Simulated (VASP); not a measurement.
Crystal: CeO.

```
CELL_PARAMETERS angstrom
0.00000 2.63318 2.63318
2.63318 0.00000 2.63318
2.63318 2.63318 0.00000
ATOMIC_POSITIONS crystal
Ce 0.00000 0.00000 0.00000
O 0.25000 0.25000 0.25000
```

The cell comes from a database or a generator and needn't be the stable form of this composition.

Base run:

```yaml
Program: VASP 6.6.1
Functional: PBE
Potentials_or_basis: VASP PAW PBE potentials, release 64 (Ce, O)
Cutoff: 520 eV
k_mesh: 6 × 6 × 6
Occupations: gaussian, width 0.05 eV
Spin: collinear spin, zero start
Starting_moments: "[0.0, 0.0] μB"
Hubbard_terms: Ce f U = 4 eV
```

Its results: band gap on the k mesh none (metal or under the smearing width); pressure 18.3 GPa; net moment 0.36 μB per cell; site moments Ce +0.17; O -0.00 μB.

Task: The run is repeated on the same cell with these changes: functional from PBE to PBEsol; further incar settings from ALGO = Fast; EDIFF = 1e-06 to ALGO = Normal; EDIFF = 1e-06; NBANDS = 20. What comes out?

Result: Band gap on the k mesh none (metal or under the smearing width); pressure 13.4 GPa; net moment -0.41 μB per cell; site moments Ce -0.16; O -0.00 μB.

Caveats: the magnetic or orbital state may not be the lowest; spin-orbit coupling is left out, which moves the levels of the heavy elements; the PAW data sets were made with another functional, which shifts forces and pressure a little (some runs).

Not every run made on this cell is shown here.

Wall-clock times with 2 atoms in the input: PBEsol+U single point, 28 s; PBE+U single point, 86 s. They ran on one MPI rank of Intel Xeon 6975P-C (Granite Rapids). Launch command: `mpirun -np 1 vasp_std > vasp.out`. The times give a sense of scale, and aren't a controlled comparison. The hosts were shared with other jobs.
